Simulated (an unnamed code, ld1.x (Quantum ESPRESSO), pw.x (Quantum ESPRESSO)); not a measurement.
# Equation-of-state test of one ultrasoft potential (potassium (K))

- Element: K (Z = 19)
- Generator: ld1.x (Quantum ESPRESSO) 7.5
- Type: ultrasoft
- Functional: PBE
- Relativity: scalar-relativistic
- Frozen core: [Ne] 3s2
- Valence charge: 7
- Reference configuration: 3p6 3d0 4s0 4p1
- Partial waves: 4s (bound, empty): rcut 2.90, rcutus 3.90 bohr; 4s channel at 0.2 Ry: rcut 2.90, rcutus 3.90 bohr; 3p (bound): rcut 1.95, rcutus 2.30 bohr; 4p (bound): rcut 1.95, rcutus 2.30 bohr; 3d (bound, empty): rcut 4.05, rcutus 4.35 bohr; 3d channel at 3.8 Ry: rcut 4.05, rcutus 4.35 bohr
- Local potential: all-electron potential smoothed inside 3.00 bohr (lloc = -1)
- Core correction: none
- Augmentation charge: PSQ, inside the norm-conserving radii

Atomic tests: configuration tests: 4 of 6 tests not solved or not reliable; lowest eigenvalue of the overlap operator: -0.02 (s channel); it is negative, so in a basis up to 400 Ry S is not positive definite; density cutoff estimated by the generator: 110 Ry.

Crystal test: fcc K in pw.x 7.5, no spin, 9³ k-points, Fermi–Dirac smearing 0.01 Ry, cutoffs 40/320 Ry. The lattice is a test structure that the element need not adopt, and mesh and smearing are coarse.

pw.x input:

```
&control
  calculation='scf', prefix='x', pseudo_dir='./', outdir='./tmp', tstress=.true., disk_io='low'
/
&system
  ibrav=0, nat=1, ntyp=1, ecutwfc=40, ecutrho=320, nbnd=11,
  occupations='smearing', smearing='fd', degauss=0.01
/
&electrons
  conv_thr=1e-09, mixing_beta=0.4, electron_maxstep=70
/
ATOMIC_SPECIES
K 1.0 K.UPF
CELL_PARAMETERS angstrom
  0.00000000 3.33975484 3.33975484
  3.33975484 0.00000000 3.33975484
  3.33975484 3.33975484 0.00000000
ATOMIC_POSITIONS crystal
K 0.0000 0.0000 0.0000
K_POINTS automatic
9 9 9 0 0 0
```

```bash
pw.x < K.scf.in > K.scf.out
```

Problem. How does the run end?

Solution. Failed (cdiaghg: S matrix not positive definite). The atomic test gives a lowest overlap eigenvalue of -0.02 in the s channel. The ghost test of this file was not conclusive. Its overlap operator is not positive definite. Atomic configuration tests: 4 of 6 tests not solved or not reliable. The logarithmic derivative shows an extra or strongly shifted pseudo pole above the reference energy (s near 0.39 Ry). The log shows:

```
Message from routine setup:
     using ibrav=0 with symmetry is DISCOURAGED, use correct ibrav instead
     lattice parameter (alat)  =       8.9254  a.u.
     unit-cell volume          =     502.7712 (a.u.)^3
     number of electrons       =         7.00
     number of Kohn-Sham states=           11
     kinetic-energy cutoff     =      40.0000  Ry
     charge density cutoff     =     320.0000  Ry
     scf convergence threshold =      1.0E-09
     Exchange-correlation= PBE
     number of k points=    35  Fermi-Dirac smearing, width (Ry)=  0.0100
     iteration #  1     ecut=    40.00 Ry     beta= 0.40
     total energy              =     -32.56676126 Ry
     estimated scf accuracy    <       0.01090335 Ry
     iteration #  2     ecut=    40.00 Ry     beta= 0.40
     total energy              =     -32.56586189 Ry
     estimated scf accuracy    <       0.00217286 Ry
     iteration #  3     ecut=    40.00 Ry     beta= 0.40
     total energy              =     -32.56656708 Ry
     estimated scf accuracy    <       0.00008387 Ry
     iteration #  4     ecut=    40.00 Ry     beta= 0.40
     Error in routine cdiaghg (38):
     S matrix not positive definite
```
